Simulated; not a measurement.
# Al6CoRu5: rattling a relaxed structure

It was reached by relaxing an invented guess, and it needn't be the stable form of this composition.

Theory: DFT PBE, scalar-relativistic, plane waves, PAW. Settings: cutoff 420 eV, Γ-centred mesh 12×12×2 on the computed 12-atom cell, Gaussian smearing of 0.10 eV; no spin polarisation.

The cell below (12 atoms, space group P4/mmm (No. 123)) is relaxed within its symmetry.

```cif
data_structure
_symmetry_space_group_name_H-M 'P 1'
_symmetry_Int_Tables_number 1
_cell_length_a 2.9849
_cell_length_b 2.9849
_cell_length_c 17.8633
_cell_angle_alpha 90.000
_cell_angle_beta 90.000
_cell_angle_gamma 90.000
_cell_volume 159.15
loop_
_atom_site_label
_atom_site_type_symbol
_atom_site_fract_x
_atom_site_fract_y
_atom_site_fract_z
_atom_site_occupancy
Al1 Al 0.00000 0.00000 0.92091 1
Al2 Al 0.00000 0.00000 0.07909 1
Al3 Al 0.00000 0.00000 0.24661 1
Al4 Al 0.00000 0.00000 0.41534 1
Al5 Al 0.00000 0.00000 0.58466 1
Al6 Al 0.00000 0.00000 0.75339 1
Co1 Co 0.50000 0.50000 0.00000 1
Ru1 Ru 0.50000 0.50000 0.16133 1
Ru2 Ru 0.50000 0.50000 0.33112 1
Ru3 Ru 0.50000 0.50000 0.50000 1
Ru4 Ru 0.50000 0.50000 0.66888 1
Ru5 Ru 0.50000 0.50000 0.83867 1
```

For the test it was strained at random (σ = 1.5 % a component), the atoms were moved at random (σ = 0.05 Å), and all was relaxed again on a coarse 8×8×2 mesh (in the run’s order of axes) with 0.20 eV smearing, with no symmetry imposed.

Trial moments died out on the coarse mesh, so the last step has no spin; another magnetic start might hold.

Problem. What happens?

Solution. It returns, within 1 meV/atom of the unmoved cell on that mesh and with the same symmetry when read at 0.1 Å. So it is stable against the distortions that fit this cell and that this random move excites. Modes that don't fit the cell aren't tested.

Wall times with 12 atoms in the input, where recorded: PBE single point (2 runs), 5.2 to 13 s each; PBE cell relaxation (2 runs), 48 s to 2.3 min each. They ran on 4 threads of Arm Neoverse V1. Launch command: `dft run input.yaml --threads 4 --pin off --max-ram 8192MiB --backend cpu --events-out ev --progress --plain --runs-dir out`. Each time covers all that its run computed. The hosts were shared with other jobs. The program was a development build.
